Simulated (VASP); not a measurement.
# Settings for Cs: self-consistent run

Cs, P-3m1 (no. 164), 2 atoms in the cell. AM05; PAW potentials Cs_sv (PBE set). VASP 6.6.1. The cell is changed on purpose: last atom moved by 0.04 Å along z, cell strained by +1.0% along z.

Wanted: stress within 0.2 GPa.

What the run is for: stress.

POSCAR:
```
Cs
1.0
    5.5663060538      0.0000000000      0.0000000000
   -2.7831530269      4.8205624479      0.0000000000
    0.0000000000      0.0000000000      9.3510637496
Cs
2
Direct
    0.6666666700      0.3333333300      0.7500000000
    0.3333333300      0.6666666700      0.2543203600
```

The series start from Plane-wave cutoff (eV): 290; Smearing width (eV): 0.1; k-point mesh: 8 × 8 × 4; Precision mode (PREC): Accurate; Electronic threshold (eV): 1e-6; Bands in all (NBANDS): 19; Aspherical gradient terms in the spheres (LASPH): yes; Electronic algorithm: ALGO=Normal; Delay and inner steps: defaults; Use of symmetry (ISYM): defaults. Each series keeps the choices made before it, and each single choice may use up half of a tolerance.

## Plane-wave cutoff (eV)

| Plane-wave cutoff (eV) | Stress, largest deviation (GPa) | SCF iterations |
|---|---|---|
| 180 | 0.46 | 10 |
| 220 | 0.06 | 10 |
| 250 | 0.02 | 10 |
| 290 | 0.02 | 10 |
| 330 | 0.02 | 11 |
| 380 | 0.01 | 11 |
| 460 | 0.00 | 11 |
| 580 (reference) | 0.00 | 11 |

## Smearing width (eV)

| Smearing width (eV) | Stress, largest deviation (GPa) | SCF iterations | Time (s) |
|---|---|---|---|
| 0.4 | 0.01 | 10 | 9.4 |
| 0.3 | 0.01 | 10 | 8.6 |
| 0.2 | 0.01 | 10 | 8.5 |
| 0.15 | 0.01 | 10 | 8.3 |
| 0.1 | 0.00 | 10 | 9.6 |
| 0.05 (reference) | 0.00 | 10 | 8.4 |

These runs use the 8 × 8 × 4 mesh, and narrower widths need denser meshes.

## k-point mesh

| k-point mesh | Stress, largest deviation (GPa) | SCF iterations |
|---|---|---|
| 3 × 3 × 2 | 0.07 | 11 |
| 4 × 4 × 2 | 0.12 | 10 |
| 5 × 5 × 3 | 0.02 | 10 |
| 6 × 6 × 4 | 0.01 | 10 |
| 8 × 8 × 4 | 0.00 | 10 |
| 9 × 9 × 5 | 0.00 | 10 |
| 11 × 11 × 6 (reference) | 0.00 | 10 |

## Precision mode (PREC)

| Precision mode (PREC) | Stress, largest deviation (GPa) | SCF iterations | Time (s) |
|---|---|---|---|
| SingleN | 0.30 | 10 | 2.3 |
| Normal | 0.00 | 11 | 3.3 |
| Accurate (reference) | 0.00 | 10 | 4.6 |

## Electronic threshold (eV)

| Electronic threshold (eV) | Stress, largest deviation (GPa) | SCF iterations | Time (s) |
|---|---|---|---|
| 0.001 | 0.00 | 8 | 2.3 |
| 0.0001 | 0.01 | 8 | 2.4 |
| 1e-5 | 0.01 | 9 | 3.1 |
| 1e-6 | 0.00 | 11 | 3.3 |
| 1e-7 | 0.00 | 14 | 3.8 |
| 1e-8 (reference) | 0.00 | 15 | 4.3 |

## Bands in all (NBANDS)

| Bands in all (NBANDS) | Stress, largest deviation (GPa) | SCF iterations | Time (s) |
|---|---|---|---|
| 10 | 0.01 | 8 | 2.1 |
| 11 | 0.00 | 8 | 2.1 |
| 13 | 0.00 | 8 | 2.2 |
| 15 | 0.00 | 8 | 2.6 |
| 19 | 0.00 | 8 | 2.3 |
| 29 (reference) | 0.00 | 8 | 3.9 |

## Aspherical gradient terms in the spheres (LASPH)

| Aspherical gradient terms in the spheres (LASPH) | Stress, largest deviation (GPa) | SCF iterations | Time (s) |
|---|---|---|---|
| yes | 0.00 | 8 | 2.1 |
| no | 0.00 | 8 | 1.5 |

## Electronic algorithm

| Electronic algorithm | Stress, largest deviation (GPa) | SCF iterations | Time (s) |
|---|---|---|---|
| ALGO=Normal | 0.00 | 8 | 2.1 |
| ALGO=Fast | 0.00 | 8 | 1.9 |
| ALGO=VeryFast | 0.03 | 15 | 2.3 |
| ALGO=All ISEARCH=1 | 0.00 | 8 | 2.4 |
| ALGO=All ISEARCH=0 | 0.00 | 8 | 3.1 |
| ALGO=Damped TIME=0.4 | 0.06 | 27 | 5.7 |
| ALGO=Damped TIME=0.1 | 0.06 | 60 | 13 |

## Delay and inner steps

| Delay and inner steps | Stress, largest deviation (GPa) | SCF iterations | Time (s) |
|---|---|---|---|
| defaults | 0.00 | 8 | 2.1 |
| NELMDL=-2 | 0.07 | 8 | 2.6 |
| NELMDL=-8 | 0.00 | 11 | 2.1 |
| NELMDL=-12 | 0.00 | 15 | 2.1 |
| NRMM=2 | 0.02 | 8 | 2.0 |
| NRMM=6 | 0.00 | 8 | 2.1 |
| WEIMIN=0.001 | 0.00 | 8 | 2.5 |

## Use of symmetry (ISYM)

| Use of symmetry (ISYM) | Stress, largest deviation (GPa) | SCF iterations | Time (s) |
|---|---|---|---|
| defaults | 0.00 | 8 | 2.1 |
| ISYM=1 | 0.00 | 8 | 2.2 |
| ISYM=0 | 0.00 | 8 | 4.2 |
| ISYM=-1 | 0.00 | 8 | 5.3 |

## Question

The rows run from the loosest to the tightest (no order: aspherical gradient terms in the spheres, electronic algorithm, delay and inner steps, use of symmetry). For each series: choose the loosest value from which every tighter one stays within half of the tolerance; where there is no order, keep the first row unless others stay within half of the tolerance and take at least 30 % less time, and then take the fastest.

## Answer

- Plane-wave cutoff (eV): 220
- Smearing width (eV): 0.4
- k-point mesh: 5 × 5 × 3
- Precision mode (PREC): Normal
- Electronic threshold (eV): 0.001
- Bands in all (NBANDS): 10
- Aspherical gradient terms in the spheres (LASPH): yes
- Electronic algorithm: ALGO=Normal
- Delay and inner steps: defaults
- Use of symmetry (ISYM): defaults

## All choices together

| Input | Stress, largest deviation (GPa) |
|---|---|
| the program's defaults (naive) | 0.18 |
| chosen settings | 0.10 |
| reference settings throughout | 0.00 |

The tolerance is met.

Values of the reference run: Stress: -0.1017, 0, 0, 0, -0.1017, 0, 0, 0, -0.1138 GPa.

## The input

INCAR:
```
SYSTEM = Cs
GGA = AM
ISMEAR = 1
SIGMA = 0.4
LWAVE = .False.
LCHARG = .False.
ISIF = 2
PREC = Normal
LASPH = .True.
LREAL = .False.
ALGO = Normal
EDIFF = 0.001
NELM = 120
GGA_COMPAT = .False.
ENCUT = 220
KPAR = 2
NBANDS = 10
```

KPOINTS:
```
Automatic mesh
0
Gamma
  5 5 3
  0 0 0
```

Commands:
```
cat potpaw_PBE.64/Cs_sv/POTCAR > POTCAR
mpirun -np 2 vasp_std > vasp.out
```

The naive input happens to agree within the tolerance here, in 1.4 s.

The chosen input took VASP 6.6.1 2.1 s on 2 cores (Intel Xeon 6975P-C (Granite Rapids)), a shared host.

## An input that fails: cutoff far too low

The electronic loop stops at its limit of 93 steps.

Changes against the starting input:
```
- NELM = 120
- ENCUT = 290
+ NELM = 93
+ ENCUT = 80
```
